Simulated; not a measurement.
# ZnCdS2: one candidate of a structure search

Aim: relax a trial structure of ZnCdS2 and see where it ends.

Method: DFT PBE, scalar-relativistic, plane waves, PAW.

## (1) The system as given

The structure is trigonal, space group R3m (No. 160). Conventional cell: a = 3.931 Å, b = 3.931 Å, c = 19.255 Å, α = 90.00°, β = 90.00°, γ = 120.00°. Around Zn (site symmetry 3m) lie 4 S at 2.41 Å. Around Cd (site symmetry 3m) lie 4 S at 2.41 Å. S (site symmetry 3m) has 1 Cd at 2.41 Å and 3 Zn at 2.41 Å as nearest neighbours. S (site symmetry 3m) is surrounded by 1 Zn at 2.41 Å and 3 Cd at 2.41 Å.

As a file:

```cif
data_structure
_symmetry_space_group_name_H-M 'P 1'
_symmetry_Int_Tables_number 1
_cell_length_a 6.8078
_cell_length_b 6.8078
_cell_length_c 6.8078
_cell_angle_alpha 33.557
_cell_angle_beta 33.557
_cell_angle_gamma 33.557
_cell_volume 85.87
loop_
_atom_site_label
_atom_site_type_symbol
_atom_site_fract_x
_atom_site_fract_y
_atom_site_fract_z
_atom_site_occupancy
Zn1 Zn 0.50000 0.50000 0.50000 1
Cd1 Cd 0.00000 0.00000 0.00000 1
S1 S 0.12500 0.12500 0.12500 1
S2 S 0.62500 0.62500 0.62500 1
```

The start is an ordering of an alloy on its end members' structure types: elements ordered on the sites of the CdS type, Zn/Cd on Cd (R3m, No. 160).

## (2) A first look at the guess

File input.yaml:

```yaml
crystal:
  lattice:
    - [1.96525466, 1.13464031, 6.41849484]
    - [-1.96525466, 1.13464031, 6.41849484]
    - [0.0, -2.26928061, 6.41849484]
  atoms:
    - { symbol: Zn, position: [0.5, 0.5, 0.5] }
    - { symbol: Cd, position: [0.0, 0.0, 0.0] }
    - { symbol: S, position: [0.125, 0.125, 0.125] }
    - { symbol: S, position: [0.625, 0.625, 0.625] }
basis:
  ecutwfc: 420
kpoints:
  mp_grid: { grid: [6, 6, 6] }
hamiltonian:
  xc: pbe
scf:
  occupations: { method: gaussian, width: 0.1 }
  lower_state_search: "off"
output:
  forces: true
  stress: true
  eigenvalues: true
```

Command:

```
$ dft run input.yaml --threads 1 --pin off --max-ram 2560MiB --backend cpu --events-out ev --progress --plain --runs-dir out
```

Standard output (excerpt; [...] marks lines left out):

```text
Warning: RAYON_NUM_THREADS=1 ignored (pool sized by the plan → 1); use --threads N
[...]
Pseudopotentials: kind: paw
Pseudopotential: Zn, paw, valence charge 12, recommended cutoff 420 eV (normal), Zn.paw
Pseudopotential: Cd, paw, valence charge 20, recommended cutoff 420 eV (normal), Cd.paw
Pseudopotential: S, paw, valence charge 6, recommended cutoff 420 eV (normal), S.paw
Functional definition: PBE
[...]
Crystal: 4 atoms, lattice volume = 85.874 Å³
Basis set: ecut = 420 eV, 1701 PW (Γ), FFT grids on a1−a3, a2−a3, a3, exchange–correlation on 54×54×96 points (8 copies of the dense FFT grid, shifted against one another)
Bands: 27, of which v1, the nominal top of the filled ones, is band 22 counted from 1 (21 counted from 0)
Symmetry: 6 space group operations
Space group: R3m (ITA 160), of the structure as read, at distance tolerance 4.4e-5 Å
k-points: 32 of 216 (time reversal used)
[...]
SCF iter   1: F=—  HF=-13380.156230 eV  |F-HF|=—  |Δ(HF+E_count)|=         —  Δρ=5.99e-4  dr2=2.76e-4  ethr=1.77e-3  ⟨swp⟩=5.2  Hψ=3481  notcnv=0
[...]
SCF iter   7: F=-13380.157592 eV  HF=-13380.157592 eV  |F-HF|=8.46e-9  |Δ(HF+E_count)|=   1.09e-7  Δρ=2.68e-6  dr2=9.10e-9  ethr=2.27e-10  ⟨swp⟩=4.8  Hψ=3395  notcnv=0
[...]
SCF converged after 7 iterations
Free energy (F): -13380.157592 eV
[...]
E sigma→0 (E₀):  -13380.157592 eV
Fermi energy:    7.758683 eV
[...]
--- Forces (eV/Å), atoms counted from 1 ---
  atom   1  Zn     0.00000000     0.00000000     0.11370534
  atom   2  Cd     0.00000000    -0.00000000    -0.09369300
  atom   3  S      0.00000000     0.00000000     1.48576938
  atom   4  S      0.00000000    -0.00000000    -1.50578432
[...]
--- Stress (GPa, compression-positive) ---
        6.075455       0.000000       0.000000
        0.000000       6.075455      -0.000000
        0.000000      -0.000000       5.920040
  P = ⅓ Tr σ = 6.0237 GPa (60.237 kbar)
--- Band table (eV; the first three rows and the last of 32) ---
  k-point 0: bands = ["-94.4987", "-55.5781", "-55.5750", "-55.5750", "-6.0424", "-5.3744", "-1.0953", "-1.0953", "-0.6791", "-0.5101", "-0.5101", "0.7353", "0.7353", "1.0560", "1.0684", "1.0684", "1.8811", "6.0234", "6.0234", "6.9478", "7.0018", "7.0018", "8.5111", "10.1367", "13.2565", "13.2565"]
[...]
```

It took 6.5 s on 1 thread of Intel Xeon Platinum 8259CL at 2.50GHz (Skylake/Cascade Lake), shared host; peak memory 0.4 GiB.

The probe gives pressure 6.0 GPa, largest force 1.51 eV/Å, gap on this mesh 1.51 eV. A cheap, loose relaxation comes first.

## (3) Rough relaxation on the coarse mesh

Changes to input.yaml since step 2:

```diff
@@ -23 +23,6 @@
   eigenvalues: true
+relax:
+  adjacent_minimum: "off"
+  f_tol: 0.04
+  max_steps: 70
+  cell: { stress_tol: 0.4 }
```

Command:

```
$ dft run input.yaml --threads 1 --pin off --max-ram 2560MiB --backend cpu --events-out ev --progress --plain --runs-dir out
```

Standard output:

```text
Warning: RAYON_NUM_THREADS=1 ignored (pool sized by the plan → 1); use --threads N
basis.fft_grid_basis auto: the FFT boxes are laid along the combinations [[1, 0, -1], [0, 1, -1], [0, 0, 1]] of the cell's own vectors, 3.931, 3.931 and 6.808 Å long. The dense box has 27×27×48 points. Along the cell's own vectors, as sized, it would have 48×48×48, 3.16 times as many. Of the 6 symmetry operations that the crystal satisfies within crystal.symmetry.tolerance (time reversal apart; of a slab, those that keep its plane) the dense box along the cell's own vectors carries 6, and the one as laid loses 4 of those. basis.fft_grid_basis: typed keeps the cell's own vectors: state it where this run's energies or levels are differenced outside the engine with another run's, or held beside a run that keeps those vectors.
Engine: dft, x86_64-unknown-linux-gnu
Pseudopotentials: kind: paw
Pseudopotential: Zn, paw, valence charge 12, recommended cutoff 420 eV (normal), Zn.paw
Pseudopotential: Cd, paw, valence charge 20, recommended cutoff 420 eV (normal), Cd.paw
Pseudopotential: S, paw, valence charge 6, recommended cutoff 420 eV (normal), S.paw
Functional definition: PBE
  parameter kappa = 0.804
  parameter beta = 0.06672455060314922
  exchange = pbe_x(kappa = kappa, mu = beta*pi^2/3)
  correlation = pbe_c(beta = beta)
Crystal: 4 atoms, lattice volume = 85.874 Å³
Basis set: ecut = 420 eV, 1701 PW (Γ), FFT grids on a1−a3, a2−a3, a3, exchange–correlation on 54×54×96 points (8 copies of the dense FFT grid, shifted against one another)
Bands: 27, of which v1, the nominal top of the filled ones, is band 22 counted from 1 (21 counted from 0)
Symmetry: 6 space group operations
Space group: R3m (ITA 160), of the structure as read, at distance tolerance 4.4e-5 Å
k-points: 32 of 216 (time reversal used)
Non-local potential: Zn, projectors of the file, l = 0: 2, l = 1: 2, l = 2: 3, l = 3: 1
Non-local potential: Cd, projectors of the file, l = 0: 3, l = 1: 2, l = 2: 2, l = 3: 1
Non-local potential: S, projectors of the file, l = 0: 2, l = 1: 2, l = 2: 2
PAW form: soft (Blöchl's): semilocal exchange-correlation on the pseudo side does not see the compensation charge
PAW one-centre angular grid: Zn, 590 points (default); XC on 64 Gauss nodes
PAW one-centre angular grid: Cd, 590 points (default); XC on 64 Gauss nodes
PAW one-centre angular grid: S, 110 points (default); XC on 64 Gauss nodes
Initial density: superposition of atomic densities (neutral atoms: chi_scale 0, normalization atom), corrected by the library's trained network
Initial wavefunctions: pseudopotential atomic-orbital guess
Functional: x = pbe(κ = 0.804, μ = 0.2195149727645171), c = pbe(β = 0.06672455060314922)
SCF iter   1: F=—  HF=-13380.156230 eV  |F-HF|=—  |Δ(HF+E_count)|=         —  Δρ=5.99e-4  dr2=2.76e-4  ethr=1.77e-3  ⟨swp⟩=5.2  Hψ=3481  notcnv=0
preconditioner: auto → Resta (q_TF=auto, 2.441 Å⁻¹)  ε∞=5.5  [insulator: Δε(μ)=1.505 eV  Ē_g=11.333 eV  σ=0.100 eV  W_gap=1.00  n_scr=22 (ndim 8)  ℏωp=24.0 eV  f_vac=0.068  D(μ)=0.00/eV (n_scr^D=0)  ε∞_Penn≈5.5]
SCF iter   2: F=—  HF=-13380.157444 eV  |F-HF|=—  |Δ(HF+E_count)|=   1.21e-3  Δρ=3.51e-4  dr2=9.60e-5  ethr=6.27e-7  ⟨swp⟩=3.2  Hψ=2062  notcnv=0
SCF iter   3: F=—  HF=-13380.157561 eV  |F-HF|=—  |Δ(HF+E_count)|=   1.17e-4  Δρ=1.39e-4  dr2=1.88e-5  ethr=2.18e-7  ⟨swp⟩=2.0  Hψ=1175  notcnv=0
SCF iter   4: F=—  HF=-13380.157592 eV  |F-HF|=—  |Δ(HF+E_count)|=   3.03e-5  Δρ=7.67e-5  dr2=4.50e-6  ethr=4.27e-8  ⟨swp⟩=2.0  Hψ=1408  notcnv=0
SCF iter   5: F=—  HF=-13380.157591 eV  |F-HF|=—  |Δ(HF+E_count)|=   6.95e-7  Δρ=3.35e-5  dr2=1.24e-6  ethr=1.02e-8  ⟨swp⟩=2.0  Hψ=1153  notcnv=0
SCF iter   6: F=—  HF=-13380.157592 eV  |F-HF|=—  |Δ(HF+E_count)|=   8.90e-7  Δρ=8.09e-6  dr2=1.31e-7  ethr=2.82e-9  ⟨swp⟩=2.0  Hψ=1247  notcnv=0
SCF iter   7: F=-13380.157592 eV  HF=-13380.157592 eV  |F-HF|=8.46e-9  |Δ(HF+E_count)|=   1.09e-7  Δρ=2.68e-6  dr2=9.12e-9  ethr=2.27e-10  ⟨swp⟩=7.2  Hψ=3992  notcnv=0
SCF 1 converged in 7 iterations: F = -13380.157592 eV  dr2 = 9.12e-9
relax step   1: F+E_penalty+E_count = -13380.15759185 eV  Δ(F+E_penalty+E_count) = +0.000e0 eV  max|allowed force component| = 1.506e0 eV/Å  Δτ_max = 0.0000 Å  P = +6.024 GPa  Ω = 85.874 Å³  (7 SCF iters, dr2 threshold 1.00e-7 eV, accepted)
Crystal: 4 atoms, lattice volume = 91.313 Å³
Basis set: ecut = 420 eV, 1779 PW (Γ), FFT grids on a1−a3, a2−a3, a3, exchange–correlation on 54×54×96 points (8 copies of the dense FFT grid, shifted against one another)
Initial density: handed on by an earlier stage of this run
Initial wavefunctions: those handed on with the density
iter 1 solved again at ethr=3.73e-5 eV; its pass at ethr=3.10e-3 eV (dr2=1.64e-2 eV) is discarded
SCF iter   1: F=—  HF=-13380.431920 eV  |F-HF|=—  |Δ(HF+E_count)|=         —  Δρ=5.20e-3  dr2=1.70e-2  ethr=3.73e-5  ⟨swp⟩=1.9  Hψ=4874  notcnv=0
preconditioner: auto → Resta (q_TF=auto, 2.416 Å⁻¹)  ε∞=5.5  [insulator: Δε(μ)=1.318 eV  Ē_g=11.040 eV  σ=0.100 eV  W_gap=1.00  n_scr=28 (ndim 8)  ℏωp=23.3 eV  f_vac=0.095  D(μ)=0.00/eV (n_scr^D=0)  ε∞_Penn≈5.5]
SCF iter   2: F=—  HF=-13380.429655 eV  |F-HF|=—  |Δ(HF+E_count)|=   2.26e-3  Δρ=2.72e-3  dr2=4.50e-3  ethr=3.73e-5  ⟨swp⟩=2.0  Hψ=1382  notcnv=0
SCF iter   3: F=—  HF=-13380.429873 eV  |F-HF|=—  |Δ(HF+E_count)|=   2.18e-4  Δρ=8.78e-4  dr2=6.49e-4  ethr=1.02e-5  ⟨swp⟩=2.0  Hψ=1188  notcnv=0
SCF iter   4: F=—  HF=-13380.429880 eV  |F-HF|=—  |Δ(HF+E_count)|=   7.06e-6  Δρ=4.88e-4  dr2=1.65e-4  ethr=1.47e-6  ⟨swp⟩=2.0  Hψ=1231  notcnv=0
SCF iter   5: F=—  HF=-13380.429945 eV  |F-HF|=—  |Δ(HF+E_count)|=   6.48e-5  Δρ=1.42e-4  dr2=3.09e-5  ethr=3.74e-7  ⟨swp⟩=2.0  Hψ=1180  notcnv=0
SCF iter   6: F=—  HF=-13380.429975 eV  |F-HF|=—  |Δ(HF+E_count)|=   2.97e-5  Δρ=5.06e-5  dr2=2.94e-6  ethr=7.02e-8  ⟨swp⟩=2.0  Hψ=1430  notcnv=0
SCF iter   7: F=-13380.429979 eV  HF=-13380.429979 eV  |F-HF|=2.25e-7  |Δ(HF+E_count)|=   4.33e-6  Δρ=1.42e-5  dr2=1.92e-7  ethr=9.09e-10  ⟨swp⟩=4.8  Hψ=4572  notcnv=0
SCF 2 converged in 7 iterations: F = -13380.429979 eV  dr2 = 1.92e-7
relax step   2: F+E_penalty+E_count = -13380.42997913 eV  Δ(F+E_penalty+E_count) = -2.724e-1 eV  max|allowed force component| = 1.897e-1 eV/Å  Δτ_max = 0.1119 Å  P = +0.520 GPa  Ω = 91.313 Å³  energy of the carried Pulay correction = -1.653e-3 eV  (7 SCF iters, dr2 threshold 4.00e-7 eV, accepted)
Crystal: 4 atoms, lattice volume = 91.921 Å³
Basis set: ecut = 420 eV, 1787 PW (Γ), FFT grids on a1−a3, a2−a3, a3, exchange–correlation on 54×54×96 points (8 copies of the dense FFT grid, shifted against one another)
iter 1 solved again at ethr=9.48e-7 eV; its pass at ethr=3.10e-3 eV (dr2=4.17e-4 eV) is discarded
SCF iter   1: F=—  HF=-13380.434504 eV  |F-HF|=—  |Δ(HF+E_count)|=         —  Δρ=9.72e-4  dr2=4.70e-4  ethr=9.48e-7  ⟨swp⟩=2.7  Hψ=4961  notcnv=0
preconditioner: auto → Resta (q_TF=auto, 2.413 Å⁻¹)  ε∞=5.5  [insulator: Δε(μ)=1.274 eV  Ē_g=11.004 eV  σ=0.100 eV  W_gap=1.00  n_scr=28 (ndim 8)  ℏωp=23.2 eV  f_vac=0.086  D(μ)=0.00/eV (n_scr^D=0)  ε∞_Penn≈5.5]
SCF iter   2: F=—  HF=-13380.434445 eV  |F-HF|=—  |Δ(HF+E_count)|=   5.94e-5  Δρ=5.20e-4  dr2=1.53e-4  ethr=9.48e-7  ⟨swp⟩=1.0  Hψ=864  notcnv=0
SCF iter   3: F=—  HF=-13380.434501 eV  |F-HF|=—  |Δ(HF+E_count)|=   5.60e-5  Δρ=9.59e-5  dr2=1.08e-5  ethr=3.48e-7  ⟨swp⟩=2.4  Hψ=1492  notcnv=0
SCF iter   4: F=—  HF=-13380.434504 eV  |F-HF|=—  |Δ(HF+E_count)|=   3.36e-6  Δρ=9.80e-5  dr2=5.70e-6  ethr=2.45e-8  ⟨swp⟩=2.5  Hψ=1481  notcnv=0
SCF iter   5: F=-13380.434502 eV  HF=-13380.434502 eV  |F-HF|=2.30e-7  |Δ(HF+E_count)|=   1.86e-6  Δρ=1.96e-5  dr2=3.13e-7  ethr=9.09e-10  ⟨swp⟩=4.3  Hψ=4018  notcnv=0
SCF 3 converged in 5 iterations: F = -13380.434502 eV  dr2 = 3.13e-7
relax step   3: F+E_penalty+E_count = -13380.43450245 eV  Δ(F+E_penalty+E_count) = -4.523e-3 eV  max|allowed force component| = 7.352e-2 eV/Å  Δτ_max = 0.0176 Å  P = +0.061 GPa  Ω = 91.921 Å³  energy of the carried Pulay correction = -1.831e-3 eV  (5 SCF iters, dr2 threshold 4.00e-7 eV, accepted)
Crystal: 4 atoms, lattice volume = 92.094 Å³
iter 1 solved again at ethr=4.07e-7 eV; its pass at ethr=3.10e-3 eV (dr2=1.79e-4 eV) is discarded
SCF iter   1: F=—  HF=-13380.434959 eV  |F-HF|=—  |Δ(HF+E_count)|=         —  Δρ=4.65e-4  dr2=1.58e-4  ethr=4.07e-7  ⟨swp⟩=2.8  Hψ=4340  notcnv=0
preconditioner: auto → Resta (q_TF=auto, 2.412 Å⁻¹)  ε∞=5.5  [insulator: Δε(μ)=1.270 eV  Ē_g=10.997 eV  σ=0.100 eV  W_gap=1.00  n_scr=28 (ndim 8)  ℏωp=23.2 eV  f_vac=0.086  D(μ)=0.00/eV (n_scr^D=0)  ε∞_Penn≈5.5]
SCF iter   2: F=—  HF=-13380.435003 eV  |F-HF|=—  |Δ(HF+E_count)|=   4.43e-5  Δρ=2.41e-4  dr2=4.88e-5  ethr=3.59e-7  ⟨swp⟩=1.1  Hψ=866  notcnv=0
SCF iter   3: F=—  HF=-13380.434995 eV  |F-HF|=—  |Δ(HF+E_count)|=   8.08e-6  Δρ=4.58e-5  dr2=4.62e-6  ethr=1.11e-7  ⟨swp⟩=2.0  Hψ=1216  notcnv=0
SCF iter   4: F=—  HF=-13380.434996 eV  |F-HF|=—  |Δ(HF+E_count)|=   8.61e-7  Δρ=5.92e-5  dr2=2.01e-6  ethr=1.05e-8  ⟨swp⟩=2.0  Hψ=1236  notcnv=0
SCF iter   5: F=-13380.434995 eV  HF=-13380.434995 eV  |F-HF|=8.71e-9  |Δ(HF+E_count)|=   1.11e-6  Δρ=1.22e-5  dr2=1.52e-7  ethr=7.68e-10  ⟨swp⟩=3.9  Hψ=3786  notcnv=0
SCF 4 converged in 5 iterations: F = -13380.434995 eV  dr2 = 1.52e-7
relax step   4: F+E_penalty+E_count = -13380.43499482 eV  Δ(F+E_penalty+E_count) = -4.924e-4 eV  max|allowed force component| = 2.100e-2 eV/Å  Δτ_max = 0.0079 Å  P = -0.041 GPa  Ω = 92.094 Å³  energy of the carried Pulay correction = -1.882e-3 eV  (5 SCF iters, dr2 threshold 3.38e-7 eV, accepted)
Initial wavefunctions: pseudopotential atomic-orbital guess (no wavefunctions were taken with the density)
iter 1 solved again at ethr=1.48e-7 eV; its pass at ethr=3.10e-3 eV (dr2=6.52e-5 eV) is discarded
SCF iter   1: F=—  HF=-13380.433475 eV  |F-HF|=—  |Δ(HF+E_count)|=         —  Δρ=3.89e-4  dr2=6.28e-6  ethr=1.48e-7  ⟨swp⟩=3.0  Hψ=5944  notcnv=0
preconditioner: auto → Resta (q_TF=auto, 2.412 Å⁻¹)  ε∞=5.5  [insulator: Δε(μ)=1.274 eV  Ē_g=10.999 eV  σ=0.100 eV  W_gap=1.00  n_scr=28 (ndim 8)  ℏωp=23.2 eV  f_vac=0.086  D(μ)=0.00/eV (n_scr^D=0)  ε∞_Penn≈5.5]
SCF iter   2: F=—  HF=-13380.435968 eV  |F-HF|=—  |Δ(HF+E_count)|=   2.49e-3  Δρ=2.13e-4  dr2=5.25e-6  ethr=1.43e-8  ⟨swp⟩=2.0  Hψ=1410  notcnv=0
SCF iter   3: F=—  HF=-13380.436720 eV  |F-HF|=—  |Δ(HF+E_count)|=   7.52e-4  Δρ=6.60e-5  dr2=2.00e-7  ethr=1.19e-8  ⟨swp⟩=2.0  Hψ=1175  notcnv=0
SCF iter   4: F=—  HF=-13380.436815 eV  |F-HF|=—  |Δ(HF+E_count)|=   9.46e-5  Δρ=6.28e-6  dr2=3.26e-8  ethr=4.55e-10  ⟨swp⟩=2.0  Hψ=1439  notcnv=0
SCF iter   5: F=—  HF=-13380.436815 eV  |F-HF|=—  |Δ(HF+E_count)|=   1.03e-8  Δρ=2.67e-6  dr2=7.49e-9  ethr=7.41e-11  ⟨swp⟩=2.1  Hψ=1239  notcnv=0
SCF iter   6: F=-13380.436815 eV  HF=-13380.436815 eV  |F-HF|=1.46e-8  |Δ(HF+E_count)|=   1.17e-8  Δρ=1.17e-6  dr2=1.62e-9  ethr=5.82e-12  ⟨swp⟩=4.3  Hψ=3010  notcnv=0
SCF 5 converged in 6 iterations: F = -13380.436815 eV  dr2 = 1.62e-9
relax step   5: F+E_penalty+E_count = -13380.43681505 eV  Δ(F+E_penalty+E_count) = -1.820e-3 eV  max|allowed force component| = 2.066e-2 eV/Å  Δτ_max = 0.0000 Å  P = -0.047 GPa  Ω = 92.094 Å³  stress off target by 1.17e-1 GPa  SCF on the basis re-selected at this cell (its energy is not comparable with the rows above)  (6 SCF iters)
basis re-selected at this cell: Δ(F+E_penalty+E_count) = -1.820e-3 eV, ΔP = -0.005 GPa vs the last step (what re-selecting the basis moved, of the pressure what is left beyond the Pulay correction that the steps carried, after the strain that the cell walked since its last selection, with what the two solves' SCF thresholds leave and, on support functions, any second-order correction that the steps lacked; it is no measure of the basis error at this ecutwfc). This SCF's stress stands 1.17e-1 GPa from its target on what of the cell is left free (relax.cell.stress_tol is 4.00e-1 GPa) and its largest allowed force component is 2.07e-2 eV/Å (relax.f_tol is 4.00e-2 eV/Å): within both
SCF converged after 6 iterations
Free energy (F): -13380.436815 eV
Harris-Foulkes:  -13380.436815 eV  (|F-HF|=1.46e-8)
Internal energy: -13380.436815 eV  (E = F + TS)
E sigma→0 (E₀):  -13380.436815 eV
Fermi energy:    6.684681 eV
--- Per-component energies (eV) ---
  E_band       = -518.203470
  E_kinetic    = 848.409158
  E_local      = -6211.145665  (includes V_loc(G=0)·N_el)
  E_nonlocal   = 705.626611
  E_hartree    = 2767.746288
  E_xc         = -507.256619
  E_vxc        = -447.278506  (∫ρ·V_xc dr)
  E_paw        = -7113.226170  (= ΣΔE_a)
  E_vpaw       = -949.307831  (= ΣTr[D̂ρ^β])
  E_aug_tail   = -0.000341  (compensation charges beyond the density's cutoff)
  E_ewald      = -3870.590077
  E_smearing   = -0.000000  (= −TS)
  E_closure    = -0.000000  (closes the sum)
  Σ components = -13380.436815   (vs F -13380.436815, Δ=0.00e0)
--- Forces (eV/Å), atoms counted from 1 ---
  atom   1  Zn     0.00000000     0.00000000     0.01180153
  atom   2  Cd     0.00000000     0.00000000     0.01817803
  atom   3  S      0.00000000    -0.00000000    -0.02065711
  atom   4  S      0.00000000    -0.00000000    -0.00932155
  max |Σ_I F_I| component: 8.89e-7 eV/Å
--- Stress (GPa, compression-positive) ---
       -0.011328       0.000000       0.000000
        0.000000      -0.011328      -0.000000
        0.000000      -0.000000      -0.117169
  P = ⅓ Tr σ = -0.0466 GPa (-0.466 kbar)
--- Band table (eV; the first three rows and the last of 32) ---
  k-point 0: bands = ["-95.2628", "-56.3381", "-56.3381", "-56.3291", "-6.5408", "-5.8833", "-1.6048", "-1.6048", "-1.3787", "-1.2108", "-1.2108", "-0.1088", "-0.1088", "0.1713", "0.2103", "0.2103", "1.3184", "5.1386", "5.1386", "5.8860", "6.0454", "6.0454", "7.3185", "9.1298", "12.2671", "12.3198", "12.3198"]
  k-point 1: bands = ["-95.2628", "-56.3383", "-56.3381", "-56.3291", "-6.4069", "-5.8329", "-1.5584", "-1.5513", "-1.3498", "-1.2203", "-1.2049", "-0.0973", "-0.0736", "0.1540", "0.2101", "0.2226", "1.5537", "4.1198", "4.7773", "4.9182", "5.6759", "5.7328", "8.5415", "10.0129", "11.7859", "12.2414", "12.8473"]
  k-point 2: bands = ["-95.2628", "-56.3386", "-56.3382", "-56.3291", "-6.0958", "-5.7564", "-1.4811", "-1.4560", "-1.2664", "-1.1760", "-1.1698", "-0.0493", "-0.0087", "0.1452", "0.2204", "0.2867", "1.8430", "3.0120", "3.3438", "4.5328", "4.9140", "5.1651", "9.7059", "10.4314", "11.3090", "12.1332", "13.1849"]
  k-point 31: bands = ["-95.2628", "-56.3381", "-56.3381", "-56.3291", "-6.3600", "-6.0884", "-1.6026", "-1.6026", "-1.5077", "-1.2073", "-1.2073", "-0.1172", "-0.1172", "-0.1008", "0.2067", "0.2067", "3.2348", "3.4118", "5.3254", "5.3254", "5.8081", "5.8081", "8.6643", "9.2793", "11.6396", "12.5872", "12.5872"]
--- Relaxed structure (4 steps of the walk, 4 accepted, 1 SCFs on fresh bases) ---
  F+E_penalty+E_count = -13380.43681505 eV   max|allowed force component| = 2.066e-2 eV/Å   (the final SCF, on the basis selected at the relaxed cell)
  cell:  # Å, volume = 92.0942 Å³
    - [2.004675994663351, 1.157400226874651, 6.615357282999532]
    - [-2.004675994663351, 1.157400226874651, 6.615357282999532]
    - [-1.2730761930511386e-33, -2.3148004485959475, 6.615357283901146]
  atoms:
    - { symbol: Zn, position: [0.49978284357085684, 0.49978284357085684, 0.4997828435708568] }
    - { symbol: Cd, position: [0.0016131908366741375, 0.0016131908366741375, 0.001613190836674138] }
    - { symbol: S, position: [0.13050882586053247, 0.13050882586053247, 0.13050882586053247] }
    - { symbol: S, position: [0.6180951397319367, 0.6180951397319367, 0.6180951397319365] }
```

It took 40 s on 1 thread of Intel Xeon Platinum 8259CL at 2.50GHz (Skylake/Cascade Lake), shared host; peak memory 0.42 GiB.

Step by step:

| step | energy from step 1 (eV/cell) | largest force component (eV/Å) | pressure (GPa) | volume (Å³) |
| --- | --- | --- | --- | --- |
| 1 | 0.0000 | 1.5058 | 6.02 | 85.87 |
| 2 | -0.2724 | 0.1897 | 0.52 | 91.31 |
| 3 | -0.2769 | 0.0735 | 0.06 | 91.92 |
| 4 | -0.2774 | 0.0210 | -0.04 | 92.09 |
| 5 | -0.2792 | 0.0207 | -0.05 | 92.09 |

Step 1 is the start. Step 5 repeats the geometry before it on a plane-wave basis chosen anew for that cell, so its energy need not be comparable with the rows above.

Lengths and angles in the start's conventional setting:

|  | before | after | change |
| --- | --- | --- | --- |
| a (Å) | 3.931 | 4.009 | +2.0 % |
| b (Å) | 3.931 | 4.009 | +2.0 % |
| c (Å) | 19.255 | 19.846 | +3.1 % |
| volume (Å³/atom) | 21.47 | 23.02 | +7.2 % |
| shortest distance (Å) | 2.407 | 2.348 | -2.4 % |
| space group (0.01 Å) | R3m | R3m | same |

The run keeps the 6 symmetry operations of the start, so it could not have lowered the symmetry.

[end of part 1 of 2]
